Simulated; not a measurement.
Calculated ²³Na NMR of the central transition for KNaSiF6

Cell: a COD entry whose atoms were relaxed with PBE, the cell held.

```cif
data_KNaSiF6
_symmetry_space_group_name_H-M 'Pnma'
_symmetry_Int_Tables_number 62
_cell_length_a 9.3246
_cell_length_b 5.4992
_cell_length_c 9.7892
_cell_angle_alpha 90.000
_cell_angle_beta 90.000
_cell_angle_gamma 90.000
loop_
_atom_site_label
_atom_site_type_symbol
_atom_site_symmetry_multiplicity
_atom_site_Wyckoff_symbol
_atom_site_fract_x
_atom_site_fract_y
_atom_site_fract_z
K K 4 c 0.5204 0.2500 0.1758
Na Na 4 c 0.3726 0.2500 0.5527
Si Si 4 c 0.2309 0.2500 0.9210
F13 F 8 d 0.3273 0.4712 0.0037
F21 F 8 d 0.1307 0.0285 0.8458
F29 F 4 c 0.1102 0.2500 0.0561
F33 F 4 c 0.3499 0.2500 0.7886
```

One atom of each set is listed.

Computed with an electronic-structure code: DFT, r2SCAN, plane waves and PAW, scalar-relativistic, 500 eV cutoff, Γ-centred 3×5×3 k-points, Fermi–Dirac smearing 0.02 eV.

²³Na has I = 3/2 and Q = 104.0 mb (Pyykkö 2018); at 9.4 T its Larmor frequency is ν₀ = 105.9 MHz. Only the quadrupole interaction is simulated: positions count from each site's isotropic chemical shift, and J coupling is left out, as are shift anisotropy and dipolar coupling, which fast spinning averages.

Task: Simulate the second-order pattern (fast magic-angle spinning, Gaussian broadening 0.03 kHz) of site Na (10 F at 2.32–2.87 Å).

Result: The calculation gives C_Q = -1.46 MHz and η = 0.70, so ν_Q = 0.728 MHz and the centre of gravity lies at -5.51 ppm (-0.583 kHz).

(offset (kHz), height): (-1.419, 0), (-1.354, 4), (-1.290, 8), (-1.226, 9), (-1.162, 19), (-1.097, 22), (-1.033, 24), (-0.969, 26), (-0.905, 29), (-0.841, 32), (-0.776, 43), (-0.712, 100), (-0.648, 76), (-0.584, 74), (-0.519, 88), (-0.455, 64), (-0.391, 52), (-0.327, 45), (-0.263, 41), (-0.198, 37), (-0.134, 34), (-0.070, 32), (-0.006, 11), (0.059, 0)

The largest force is 0.5 eV/Å, so the atoms aren't at the calculated equilibrium and relaxing them would move these values.

The run behind this (36 atoms in its input) needed 4.1 min on one thread of Arm Neoverse V1. Command: `dft run input.yaml --threads 1 --pin off --max-ram 3072MiB --backend cpu --events-out ev --progress --plain --runs-dir out`. The host was shared, and the program was a development build.
